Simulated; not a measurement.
# Energy ranking of GdSbTe3 structures

Computed with an electronic-structure code, DFT PBE, scalar-relativistic, plane waves, PAW. Settings: cutoff 420 eV, Γ-centred meshes spaced at most about 0.3 Å⁻¹, and about 0.25 Å⁻¹ or finer for metals (2π included), Gaussian smearing. Spin is collinear.

The zero of energy is the elements' standard structures at the same level; no fitted shifts are applied.

Temperature and zero-point effects are left out. The comparison covers the computed candidates alone. Spin–orbit coupling, which can matter for Sb and Te, is left out. In such compounds of Gd a zero gap at this level may well be an artefact, since no Hubbard U is applied. The reference form of Te is held partly by dispersion forces, which this level lacks. Another magnetic order may lie lower.

Invented guesses were relaxed alike, and ends that match in structure, energy and magnetic state were merged. ΔE counts from the first row. Coordination counts Te atoms around Gd and Sb (those within 1.25 times the shortest such distance or 1.15 times the sum of covalent radii; the shortest distance is added where it is long for a bond). The ends were matched against large subsets of the Crystallography Open Database and the Materials Project, so a missing match doesn't prove that a structure is unreported.

```json
{"#": "1", "reached from": "NdBPt3 type (P4mm)", "type and space group": "P4mm (No. 99)", "atoms": "5", "Å³/atom": "41.0", "coordination": "Gd 4, Sb 5", "ΔE (meV/atom)": "0", "gap on mesh (eV)": "0.00", "moments": "parallel, 6.8 μB", "in databases": "no match"}
{"#": "2", "reached from": "YbRh3C type (Pm-3m)", "type and space group": "cubic perovskite, Pm-3m (No. 221)", "atoms": "5", "Å³/atom": "37.0", "coordination": "Gd 12 from 4.0 Å, Sb 6", "ΔE (meV/atom)": "356", "gap on mesh (eV)": "0.00", "moments": "parallel, 6.7 μB", "in databases": "no match"}
{"#": "3", "reached from": "SrTiO3 type (Pm-3m)", "type and space group": "cubic perovskite, Pm-3m (No. 221)", "atoms": "5", "Å³/atom": "40.4", "coordination": "Gd 6, Sb 12 from 4.1 Å", "ΔE (meV/atom)": "482", "gap on mesh (eV)": "0.00", "moments": "parallel, 6.9 μB, with smaller opposite ones on Te", "in databases": "no match"}
```

The lowest: Space group P4mm (No. 99), tetragonal, a = 5.352 Å, c = 7.150 Å. Gd has 4 Te at 3.12 Å; Sb is surrounded by 5 Te at 2.87–2.99 Å; Te on a site of symmetry 4mm is surrounded by 1 Sb at 2.87 Å; Te on a site of symmetry 2mm is surrounded by 2 Sb at 2.99 Å and 2 Gd at 3.12 Å. Its energy over the elements is −0.45 eV/atom. A negative formation energy is needed for stability but isn't enough: competing phases decide. An observed structure of this formula, if there is one, may be missing.

```cif
data_structure
_symmetry_space_group_name_H-M 'P 1'
_symmetry_Int_Tables_number 1
_cell_length_a 5.3516
_cell_length_b 5.3516
_cell_length_c 7.1497
_cell_angle_alpha 90.000
_cell_angle_beta 90.000
_cell_angle_gamma 90.000
_cell_volume 204.76
loop_
_atom_site_label
_atom_site_type_symbol
_atom_site_fract_x
_atom_site_fract_y
_atom_site_fract_z
_atom_site_occupancy
Gd1 Gd 0.00000 0.00000 0.21952 1
Sb1 Sb 0.50000 0.50000 0.63065 1
Te1 Te 0.50000 0.50000 0.03237 1
Te2 Te 0.00000 0.50000 0.44268 1
Te3 Te 0.50000 0.00000 0.44268 1
```

The second: Space group Pm-3m (No. 221), cubic, a = 5.698 Å. Around Gd lie 12 Te at 4.03 Å; Sb has 6 Te at 2.85 Å; Te has 2 Sb at 2.85 Å, 4 Gd at 4.03 Å and 8 Te at 4.03 Å. Counting Te atoms around Gd and Sb, the first has Gd 4, Sb 5 and the second has Gd 12 from 4.0 Å, Sb 6. Cells relaxed within their symmetry can be saddle points. Some types were kept out of the candidates beforehand, so the set may lack a known form.
